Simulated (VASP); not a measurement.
Here is a VASP 6.6.1 calculation.

INCAR

```
SYSTEM = LiInPt2
PREC = Accurate ; ENCUT = 520
EDIFF = 1E-6 ; ISMEAR = 1
SIGMA = 0.062 ; LREAL = .False.
LASPH = .True. ; NELM = 100
ALGO = Fast ; ISIF = 2
LWAVE = .False. ; LCHARG = .False.
GGA = PE ; NBANDS = 26
```

The input KPOINTS:

```
Automatic mesh
0
Gamma
  4 4 1
  0 0 0
```

Contents of POSCAR:

```
LiInPt2
1.0
    4.4495140000      0.0000000000      0.0000000000
    2.1620600000      3.9531460000      0.0000000000
    0.0000000000      0.0000000000     15.5519840000
Pt Li In
2 1 1
Direct
    0.5985282160      0.5393602968      0.1977098227
    0.9089491106      0.8749573125      0.0902508002
    0.5806801939      0.5371069017      0.0038573214
    0.2320107944      0.2103339973      0.1305765875
```

Potentials or basis: VASP PAW PBE potentials, release 64 (Pt, Li_sv, In_d).

Run with:

```bash
$ cat potpaw_PBE.64/Pt/POTCAR potpaw_PBE.64/Li_sv/POTCAR potpaw_PBE.64/In_d/POTCAR > POTCAR
$ mpirun -np 1 vasp_std > vasp.out
```

(1) What does it give for the band gap on the k mesh?

(2) Estimate the largest force.

Answers

(1) 0.50 eV, direct.

(2) 1.551 eV/Å.

Caveat: spin-orbit coupling is left out, which moves the levels of the heavy elements.

The PBE single point behind this (4 atoms in its input) took 4 min (wall time) on one MPI rank of Intel Xeon Platinum 8488C (Sapphire Rapids). The host was shared, so the time is rough.
